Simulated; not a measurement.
An input:

```yaml
crystal:
  lattice:
    - [0.0, 2.1007233615, 2.1007233615]
    - [2.1007233615, 0.0, 2.1007233615]
    - [2.1007233615, 2.1007233615, 0.0]
  atoms:
    - { symbol: Ag, position: [0.0, 0.0, 0.0] }
hamiltonian:
  xc: pbe
  pseudopotentials:
    kind: paw
    paw:
      Ag: "pseudopotentials/Ag.paw"
basis:
  ecutwfc: 420
  fft_grid_basis: typed
kpoints:
  mp_grid: { grid: [21, 21, 21], shift: [0, 0, 0] }
magnetization:
  spin_polarized: false
scf:
  occupations: { method: fermi_dirac, width: 0.1 }
output:
  stress: true
```

and its output:

```
Engine: dft, x86_64-unknown-linux-gnu
Pseudopotentials: kind: paw
Pseudopotential: Ag, paw, valence charge 19, recommended cutoff 420 eV (normal) 
Functional definition: PBE
  parameter kappa = 0.804
  parameter beta = 0.06672455060314922
  exchange = pbe_x(kappa = kappa, mu = beta*pi^2/3)
  correlation = pbe_c(beta = beta)
Crystal: 1 atoms, lattice volume = 18.541 Å³
Basis set: ecut = 420 eV, 339 PW (Γ)
Bands: 14, of which v1, the nominal top of the filled ones, is band 10 counted from 1 (9 counted from 0)
Symmetry: 48 space group operations
Space group: Fm-3m (ITA 225), of the structure as read, at distance tolerance 2.6e-5 Å
k-points: 286 of 9261
Non-local potential: Ag, projectors of the file, l = 0: 3, l = 1: 2, l = 2: 2, l = 3: 1
PAW form: soft (Blöchl's): semilocal exchange-correlation on the pseudo side does not see the compensation charge
PAW one-centre angular grid: Ag, 590 points (default); XC on 64 Gauss nodes
Initial density: superposition of atomic densities (neutral atoms: chi_scale 0, normalization atom), corrected by the library's trained network
Initial wavefunctions: pseudopotential atomic-orbital guess
Functional: x = pbe(κ = 0.804, μ = 0.2195149727645171), c = pbe(β = 0.06672455060314922)
SCF iter   1: F=—  HF=-7590.549485 eV  |F-HF|=—  |Δ(HF+E_count)|=         —  Δρ=7.97e-4  dr2=3.29e-5  ethr=1.77e-3  ⟨swp⟩=4.8  Hψ=19926  notcnv=0
SCF iter   2: F=—  HF=-7590.549673 eV  |F-HF|=—  |Δ(HF+E_count)|=   1.88e-4  Δρ=4.06e-4  dr2=5.65e-6  ethr=1.73e-7  ⟨swp⟩=2.1  Hψ=9034  notcnv=0
SCF iter   3: F=—  HF=-7590.549705 eV  |F-HF|=—  |Δ(HF+E_count)|=   3.21e-5  Δρ=9.81e-5  dr2=5.48e-7  ethr=2.97e-8  ⟨swp⟩=2.0  Hψ=5560  notcnv=0
iter 4 did not close the SCF: its close was put off for the readings that it lacked (scf_convergence_deferred on its scf_iter line)
SCF iter   4: F=-7590.549707 eV  HF=-7590.549707 eV  |F-HF|=1.78e-8  |Δ(HF+E_count)|=   1.74e-6  Δρ=1.74e-5  dr2=3.89e-8  ethr=2.89e-9  ⟨swp⟩=2.0  Hψ=5577  notcnv=0
iter 5 did not close the SCF: its close was put off for the readings that it lacked (scf_convergence_deferred on its scf_iter line)
SCF iter   5: F=-7590.549707 eV  HF=-7590.549707 eV  |F-HF|=1.97e-10  |Δ(HF+E_count)|=   1.44e-9  Δρ=2.56e-6  dr2=6.56e-10  ethr=2.05e-10  ⟨swp⟩=2.8  Hψ=6550  notcnv=0
SCF iter   6: F=-7590.549707 eV  HF=-7590.549707 eV  |F-HF|=1.82e-12  |Δ(HF+E_count)|=  4.49e-10  Δρ=1.93e-7  dr2=3.29e-12  ethr=3.45e-12  ⟨swp⟩=1.0  Hψ=11872  notcnv=0
SCF 1 converged in 6 iterations: F = -7590.549707 eV  dr2 = 3.29e-12
SCF converged after 6 iterations
Free energy (F): -7590.549707 eV
Harris-Foulkes:  -7590.549707 eV  (|F-HF|=1.82e-12)
Internal energy: -7590.538807 eV  (E = F + TS)
E sigma→0 (E₀):  -7590.544257 eV
Entropy (-TS):   -0.010899 eV (-10.899 meV/atom)
Fermi energy:    15.579879 eV
--- Per-component energies (eV) ---
  E_band       = -264.313118
  E_kinetic    = 526.553953
  E_local      = -2323.741811  (includes V_loc(G=0)·N_el)
  E_nonlocal   = 80.197888
  E_hartree    = 1049.351118
  E_xc         = -184.431161
  E_vxc        = -234.289161  (∫ρ·V_xc dr)
  E_paw        = -3902.141314  (= ΣΔE_a)
  E_vpaw       = -411.736437  (= ΣTr[D̂ρ^β])
  E_aug_tail   = 0.000313  (compensation charges beyond the density's cutoff)
  E_ewald      = -2836.327793
  E_smearing   = -0.010899  (= −TS)
  E_closure    = -0.000000  (closes the sum)
  Σ components = -7590.549707   (vs F -7590.549707, Δ=0.00e0)
--- Stress (GPa, compression-positive) ---
       -3.085693      -0.000000      -0.000000
       -0.000000      -3.085693       0.000000
       -0.000000       0.000000      -3.085693
  P = ⅓ Tr σ = -3.0857 GPa (-30.857 kbar)
```

Cost: the PBE equation of state behind this needed 4.9 s of wall time on one thread (processor not recorded). The program was a development build.
